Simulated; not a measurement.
A relaxed cell of KTaO2 is given with its symmetry left out. The cell was found from a structure generator's guess, not taken from experiment.

Level of theory: DFT PBE, scalar-relativistic, plane waves, PAW. Cutoff 420 eV, Γ-centred mesh, Gaussian smearing, collinear spin.

```cif
data_structure
_symmetry_space_group_name_H-M 'P 1'
_symmetry_Int_Tables_number 1
_cell_length_a 6.2912
_cell_length_b 6.2912
_cell_length_c 5.1226
_cell_angle_alpha 90.000
_cell_angle_beta 90.000
_cell_angle_gamma 120.000
_cell_volume 175.59
loop_
_atom_site_label
_atom_site_type_symbol
_atom_site_fract_x
_atom_site_fract_y
_atom_site_fract_z
_atom_site_occupancy
K1 K 0.66667 0.33333 0.50000 1
Ta1 Ta 0.33333 0.66667 0.50000 1
O1 O 0.33333 0.66667 0.86776 1
O2 O 0.33333 0.66667 0.13224 1
```

The zero of energy is the elements' standard structures at the same level (O₂ as a molecule); no fitted shifts are applied.

(1) What space group does it have?

(2) How far does it lie from the elements in energy?

(3) Is it a metal?

(4) Which magnetic moments does it keep?

Answers

(1) P-6m2 (No. 187). Conventional cell: a = 6.291 Å, c = 5.123 Å. K has 3 Ta at 3.63 Å and 6 O at 4.09 Å; Ta is surrounded by 2 O at 1.88 Å, 2 O at 3.24 Å and 3 K at 3.63 Å; O is surrounded by 1 O at 1.35 Å, 1 Ta at 1.88 Å, 1 Ta at 3.24 Å, 1 O at 3.77 Å and 3 K at 4.09 Å.

(2) +0.183 eV/atom. The separate elements lie lower, so it is unstable against them.

(3) No, the gap on the 12×12×10 mesh is 0.59 eV.

(4) 0.50 μB per atom net, the space between the atoms included; by site: Ta 0.6 μB.

The last run used collinear spin, a 12×12×10 mesh (in the run's order of axes) for its 4-atom cell and Gaussian smearing of 0.10 eV. These runs have no spin–orbit coupling, which can matter for Ta. Kohn–Sham gaps at this level usually fall short of measured ones. Another magnetic order may lie lower. A structure relaxed within its symmetry needn't be a true minimum. Another cell of KTaO2 relaxed alike but without spin, in P6_3/mmc, lies 2.19 eV/atom lower, so this cell isn't the stable form at this level.

Wall-clock times, where recorded: PBE single point (3 runs, 4 atoms), 8.4 to 28 s each; PBE cell relaxation (3 runs, 4 to 8 atoms), 61 s to 24 min each. They ran on one thread of Intel Xeon at 2.5 GHz (Skylake/Cascade Lake). Launch command: `dft run input.yaml --threads 1 --pin off --max-ram 2560MiB --backend cpu --events-out ev --progress --plain --runs-dir out`. This isn't a like-for-like benchmark. The hosts were shared, and the program was a development build.
